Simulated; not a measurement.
**Zn₂CdO₃ (I-4m2) at 2 levels of theory**

One geometry, relaxed with PBE; plane waves with PAW potentials, scalar-relativistic. No spin polarisation. Gaps are the least over mesh and band path; pressure is positive in compression.

Space group I-4m2 (No. 119). a = 3.363 Å, b = 3.363 Å, c = 14.520 Å, α = 90.00°, β = 90.00°, γ = 90.00°
```json
{"atom": "Zn", "site": "4e", "symmetry": "2mm.", "x": "0.5000", "y": "0.5000", "z": "0.3257"}
{"atom": "Cd", "site": "2b", "symmetry": "-4m2", "x": "0.5000", "y": "0.5000", "z": "0.0000"}
{"atom": "O", "site": "4f", "symmetry": "2mm.", "x": "0.5000", "y": "0.0000", "z": "0.4013"}
{"atom": "O", "site": "2c", "symmetry": "-4m2", "x": "0.0000", "y": "0.5000", "z": "0.2500"}
```

| level | cutoff (eV) | k mesh | gap (eV) | pressure (GPa) |
| --- | --- | --- | --- | --- |
| PBE | 420 | 14×14×14 | 0.16 | 0.0 |

Question: What comes out on the same cell with PBEsol?

Answer:
```tsv
level	cutoff (eV)	k mesh	gap (eV)	pressure (GPa)
PBEsol	420	14×14×14	0.07	-5.5
```

It was reached by relaxing an invented guess, and it needn't be the stable form of this composition.

Wall times with 6 atoms in the input, where recorded: PBEsol single point, 4.6 min; PBE single point, 5.3 min; PBE cell relaxation, 5.5 min. They ran on one thread of Arm Neoverse V2. Each time covers all that its run computed. The hosts were shared, and the program was a development build.
